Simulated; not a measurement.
**LaGa2: reading a single point**

```
Ga La
1.0
     4.31653   -0.01085    0.01705
    -2.16766    3.77381    0.00163
     0.01745    0.01200    4.41428
Ga La
2 1
Direct
  0.34859 0.65078 0.52174
  0.70394 0.32887 0.45967
  0.00457 0.12447 0.91957
```

The numbers come from plane-wave PAW DFT: PBE, no spin polarisation, 420 eV, 5×5×4 (shifted by 0, 0.5, 0 steps) k points, fermi-dirac occupations (width 0.1 eV). Nothing was relaxed.

Q: What happens at the Fermi level?

A: It is a metal, with about 2.4 states/eV a cell as the mean within 0.25 eV of the Fermi level, mostly La d (49 %) and Ga p (39 %).

Q: Is it stable against the elements?

A: -0.29 eV an atom against the elements' usual phases (free molecules for gases, crystals otherwise, with no correction for O₂ or N₂), so it is bound against them; other compounds may still compete. Relaxing would lower it.

Q: Which atom feels the largest force, and which way?

A: The largest is on La3: 4.05 eV/Å, components (1.61, -2.81, 2.44). It makes 149° with the line to a nearest neighbour, Ga1 at 2.66 Å, pointing away from it.

Q: What do density and ELF say about some of the short contacts?

A: Ga–Ga at 2.43 Å: least valence density 0.42 e/Å³ and ELF 0.54 there. Ga–La at 2.66 Å: least valence density 0.36 e/Å³ and ELF 0.28 there. These are pseudo-fields; inside the PAW spheres they differ from the all-electron ones.

Q: What does the stress say?

A: The pressure is 8.2 GPa (compression positive), so with the atoms held at these fractions the cell would first expand; the forces are large, so a full relaxation may end otherwise. The principal stresses 0.1, 7.2, 17.2 GPa differ, so its shape would change too.

Origin: a strained cell with displaced atoms, so it need not be a known compound. Caveats: the k mesh is coarse if the cell is a metal; atoms or cell far from equilibrium; f levels without a U or exact exchange are poorly placed.

Cost: the run behind this (3 atoms in its input) took 19 s (wall time) on 2 threads (processor not recorded). The program was a development build.
